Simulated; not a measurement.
# LaAs: a single-point run

Wanted: a converged single-point run for LaAs, and a check of what comes out. The structure is shown as the input types it.

Program: an electronic-structure code. Level of theory: density functional or hybrid calculation with the settings of its input, plane waves (as first typed). These are calculated values, not measurements.

5 further runs of the same task are left out: 1 for a known fault of the program, 4 that didn't finish.

### 1 Starting point

Symmetry: Fm-3m, No. 225, cubic system. Conventional cell: a = 6.204 Å, b = 6.204 Å, c = 6.204 Å, α = 90.00°, β = 90.00°, γ = 90.00°. La (site symmetry m-3m) has 6 As at 3.10 Å as nearest neighbours. Around As (site symmetry m-3m) lie 6 La at 3.10 Å.

Coordinates:

```
La As
1.0
     0.00000    3.10203    3.10203
     3.10203    0.00000    3.10203
     3.10203    3.10203    0.00000
La As
1 1
Direct
  0.00000 0.00000 0.00000
  0.50000 0.50000 0.50000
```

### 2 Running it

Input file input.yaml:

```yaml
crystal:
  lattice:
    - [0.0, 3.1020290119, 3.1020290119]
    - [3.1020290119, 0.0, 3.1020290119]
    - [3.1020290119, 3.1020290119, 0.0]
  atoms:
    - { symbol: La, position: [0.0, 0.0, 0.0] }
    - { symbol: As, position: [0.5, 0.5, 0.5] }
kpoints:
  mp_grid: { grid: [1, 1, 1] }
hamiltonian:
  xc: r2scan
scf:
  occupations: { method: fermi_dirac, width: 0.02 }
  n_extra_bands: 4
output:
  forces: true
  stress: true
  eigenvalues: true
```

Started as:

```console
$ dft run input.yaml --threads 4 --pin off --max-ram 3686MiB --backend cpu --events-out ev --progress --plain --runs-dir out
```

What happens when this is run?

The program finished normally. It gives a pressure of 21 GPa, which is large; a structure far from rest gives such values too, whatever the setting.

Look at the input: kpoints.mp_grid.grid is [1, 1, 1]. Band dispersion is ignored when only one k-point is used.

Run again and compare: set kpoints.mp_grid.grid to [6, 6, 6].

Timing: of two timed runs behind this (inputs of 2 atoms), the shorter took 2.2 s of wall time and the longer 3.1 s, on 4 threads (processor not recorded). Of these: r2SCAN single point, 3.1 s. The program was a development build.
